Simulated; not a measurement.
An input:

```yaml
crystal:
  lattice:
    - [0.0, 2.388747058, 2.388747058]
    - [2.388747058, 0.0, 2.388747058]
    - [2.388747058, 2.388747058, 0.0]
  atoms:
    - { symbol: Lu, position: [0.0, 0.0, 0.0] }
hamiltonian:
  xc: pbesol
  pseudopotentials:
    kind: paw
    paw:
      Lu: "pseudopotentials/Lu.paw"
basis:
  ecutwfc: 420
  fft_grid_basis: typed
kpoints:
  mp_grid: { grid: [19, 19, 19], shift: [0, 0, 0] }
magnetization:
  spin_polarized: false
scf:
  occupations: { method: fermi_dirac, width: 0.1 }
output:
  write_density: true
  write_potential: true
  elf: true
  volumetric_format: npy
```

Output

```
Warning: the record states the generating functional pbe (its physics header spells it `PBE`), which answers neither for hamiltonian.xc's functional nor for the pbesol family's — results may be inconsistent (PPs are generated against a specific XC)
Engine: dft, x86_64-unknown-linux-gnu
Pseudopotentials: kind: paw
Pseudopotential: Lu, paw, valence charge 25, recommended cutoff 420 eV (normal) 
Functional definition: PBEsol
  exchange = pbesol_x
  correlation = pbesol_c
Crystal: 1 atoms, lattice volume = 27.261 Å³
Basis set: ecut = 420 eV, 531 PW (Γ)
Bands: 17, of which v1, the nominal top of the filled ones, is band 13 counted from 1 (12 counted from 0)
Symmetry: 48 space group operations
Space group: Fm-3m (ITA 225), of the structure as read, at distance tolerance 3.0e-5 Å
k-points: 220 of 6859
Non-local potential: Lu, projectors of the file, l = 0: 3, l = 1: 2, l = 2: 2, l = 3: 3
PAW form: soft (Blöchl's): semilocal exchange-correlation on the pseudo side does not see the compensation charge
PAW frozen core: Lu, regenerated for the run's functional, and the local potential with it (the file was generated under x = pbe(κ = 0.804, μ = 0.2195149727645171), c = pbe(β = 0.06672455060314922))
PAW one-centre angular grid: Lu, 590 points (default); XC on 64 Gauss nodes
Initial density: superposition of atomic densities (neutral atoms: chi_scale 0, normalization atom), corrected by the library's trained network
Initial wavefunctions: pseudopotential atomic-orbital guess
Functional: x = pbesol(κ = 0.804, μ = 0.12345679012345678), c = pbesol(β = 0.046)
SCF iter   1: F=—  HF=-14611.474537 eV  |F-HF|=—  |Δ(HF+E_count)|=         —  Δρ=2.13e-3  dr2=6.97e-4  ethr=1.77e-3  ⟨swp⟩=5.3  Hψ=20632  notcnv=0
SCF iter   2: F=—  HF=-14611.471535 eV  |F-HF|=—  |Δ(HF+E_count)|=   3.00e-3  Δρ=1.67e-3  dr2=4.73e-4  ethr=2.79e-6  ⟨swp⟩=3.7  Hψ=11503  notcnv=0
SCF iter   3: F=—  HF=-14611.471032 eV  |F-HF|=—  |Δ(HF+E_count)|=   5.03e-4  Δρ=7.75e-4  dr2=7.09e-5  ethr=1.89e-6  ⟨swp⟩=3.5  Hψ=7969  notcnv=0
SCF iter   4: F=—  HF=-14611.471054 eV  |F-HF|=—  |Δ(HF+E_count)|=   2.28e-5  Δρ=3.71e-4  dr2=1.73e-5  ethr=2.84e-7  ⟨swp⟩=2.7  Hψ=6989  notcnv=0
SCF iter   5: F=—  HF=-14611.471066 eV  |F-HF|=—  |Δ(HF+E_count)|=   1.16e-5  Δρ=4.77e-5  dr2=7.16e-7  ethr=6.92e-8  ⟨swp⟩=2.0  Hψ=6203  notcnv=0
SCF iter   6: F=—  HF=-14611.471064 eV  |F-HF|=—  |Δ(HF+E_count)|=   1.88e-6  Δρ=9.43e-6  dr2=1.17e-8  ethr=4.00e-10  ⟨swp⟩=4.7  Hψ=20829  notcnv=0
SCF iter   7: F=—  HF=-14611.471064 eV  |F-HF|=—  |Δ(HF+E_count)|=   2.11e-8  Δρ=2.64e-6  dr2=1.38e-9  ethr=4.67e-11  ⟨swp⟩=3.4  Hψ=10422  notcnv=0
SCF iter   8: F=-14611.471064 eV  HF=-14611.471064 eV  |F-HF|=3.22e-8  |Δ(HF+E_count)|=   3.55e-8  Δρ=1.41e-6  dr2=1.95e-10  ethr=5.53e-12  ⟨swp⟩=4.8  Hψ=13635  notcnv=0
SCF 1 converged in 8 iterations: F = -14611.471064 eV  dr2 = 1.95e-10
SCF converged after 8 iterations
Free energy (F): -14611.471064 eV
Harris-Foulkes:  -14611.471064 eV  (|F-HF|=3.22e-8)
Internal energy: -14611.425567 eV  (E = F + TS)
E sigma→0 (E₀):  -14611.448316 eV
Entropy (-TS):   -0.045497 eV (-45.497 meV/atom)
Fermi energy:    14.684881 eV
--- Per-component energies (eV) ---
  E_band       = 22.649751
  E_kinetic    = 419.840521
  E_local      = -6577.980326  (includes V_loc(G=0)·N_el)
  E_nonlocal   = 582.491546
  E_hartree    = 2753.788099
  E_xc         = -216.459600
  E_vxc        = -257.477970  (∫ρ·V_xc dr)
  E_paw        = -7255.847607  (= ΣΔE_a)
  E_vpaw       = 348.201029  (= ΣTr[D̂ρ^β])
  E_aug_tail   = 0.000033  (compensation charges beyond the density's cutoff)
  E_ewald      = -4318.450402
  E_core_change = 1.192168  (= ΣΔE_core)
  E_smearing   = -0.045497  (= −TS)
  E_closure    = 0.000000  (closes the sum)
  Σ components = -14611.471064   (vs F -14611.471064, Δ=0.00e0)
--- Band table (eV; the first three rows and the last of 220) ---
  k-point 0: bands = ["-41.3323", "-11.7320", "-11.7320", "-11.7320", "8.4169", "9.8018", "9.8624", "9.8624", "9.8624", "9.9562", "9.9562", "9.9562", "16.9697", "16.9697", "16.9697", "19.5363", "19.5363"]
  k-point 1: bands = ["-41.3312", "-11.7499", "-11.7343", "-11.7343", "8.5001", "9.8036", "9.8617", "9.8640", "9.8640", "9.9533", "9.9533", "9.9563", "16.8699", "17.0123", "17.0123", "19.4852", "19.4852"]
  k-point 2: bands = ["-41.3281", "-11.8014", "-11.7409", "-11.7409", "8.7445", "9.8087", "9.8599", "9.8684", "9.8684", "9.9451", "9.9451", "9.9566", "16.6035", "17.1249", "17.1249", "19.3643", "19.3643"]
  k-point 219: bands = ["-41.2787", "-12.1523", "-12.1283", "-11.9596", "9.8590", "9.8691", "9.8730", "9.9008", "9.9037", "9.9126", "9.9267", "13.7970", "14.8174", "15.1156", "17.6319", "21.8966", "22.6819"]
```

Time and hardware: the run behind this took 2 s on 2 threads of Intel Xeon 6975P-C (Granite Rapids). The host was shared with other jobs. The program was a development build.
